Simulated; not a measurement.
Theory: DFT PBE, scalar-relativistic, plane waves, PAW. Settings: cutoff 420 eV, Γ-centred meshes spaced at most about 0.3 Å⁻¹, and about 0.25 Å⁻¹ or finer for metals (2π included), Gaussian smearing. Spin is collinear.

Each guess is relaxed in cell and atoms at zero pressure, on a coarse mesh first where it starts far from rest and then on a converged one. The steps can't lower the symmetry of the start, but it can rise. Energies are static (0 K, no zero-point motion).

Two unrelaxed guesses for CoSi4Ru3:

A. (collinear spin from parallel moments)

```
CELL_PARAMETERS angstrom
4.28617 0.00000 0.00000
0.00000 4.28617 0.00000
0.00000 0.00000 6.06156
ATOMIC_POSITIONS crystal
Co 0.50000 0.50000 0.00000
Si 0.00000 0.50000 0.25000
Si 0.00000 0.50000 0.75000
Si 0.50000 0.00000 0.25000
Si 0.50000 0.00000 0.75000
Ru 0.00000 0.00000 0.00000
Ru 0.00000 0.00000 0.50000
Ru 0.50000 0.50000 0.50000
```

B. (collinear spin from parallel moments)

```
CELL_PARAMETERS angstrom
6.06156 0.00000 0.00000
0.00000 6.06156 0.00000
0.00000 0.00000 3.03078
ATOMIC_POSITIONS crystal
Co 0.50000 0.50000 0.00000
Si 0.75000 0.75000 0.50000
Si 0.75000 0.25000 0.50000
Si 0.25000 0.75000 0.50000
Si 0.25000 0.25000 0.50000
Ru 0.00000 0.00000 0.00000
Ru 0.00000 0.50000 0.00000
Ru 0.50000 0.00000 0.00000
```

Question: Do they relax into the same structure? If not, which is lower?

Answer: No. B ends lower, by 14 meV/atom. A: P4/mmm at 13.9 Å³/atom → P4/mmm at 12.3 Å³/atom; B: P4/mmm at 13.9 Å³/atom → P4/mmm at 12.3 Å³/atom. Counting Si atoms around Co and Ru (those within 1.25 times the shortest such distance or 1.15 times the sum of covalent radii, 1.27 where that leaves under three), the end of A and the end of B both have Co 8, Ru 8. End of A. Conventional cell: a = 4.125 Å, c = 5.798 Å. Si has 2 Co at 2.51 Å, 6 Ru at 2.51–2.54 Å and 6 Si at 2.85–2.95 Å; Co is surrounded by 8 Si at 2.51 Å and 6 Ru at 2.90–2.92 Å; Ru on its first site has 8 Si at 2.54 Å and 6 Ru at 2.90–2.92 Å; 2 more sites not described. End of B. Conventional cell: a = 5.795 Å, c = 2.924 Å. Si is surrounded by 2 Co at 2.48 Å, 6 Ru at 2.52–2.55 Å and 6 Si at 2.84–2.96 Å; Co is surrounded by 8 Si at 2.48 Å, 4 Ru at 2.90 Å and 2 Co at 2.92 Å; Ru on a site of symmetry 4/mmm has 8 Si at 2.55 Å and 6 Ru at 2.90–2.92 Å; 1 more site not described.

Cells without such a test can be saddle points. Shaken at random and relaxed again, the end of B came back. Neither end is the lowest form computed: that has space group P4/mmm (No. 123) and lies 24 meV/atom below the better end. The k mesh leaves some 4 meV/atom of noise in the energy of each metallic cell. Another magnetic order may lie lower. Some candidate types were left out of the draw beforehand, so a known form may be missing.
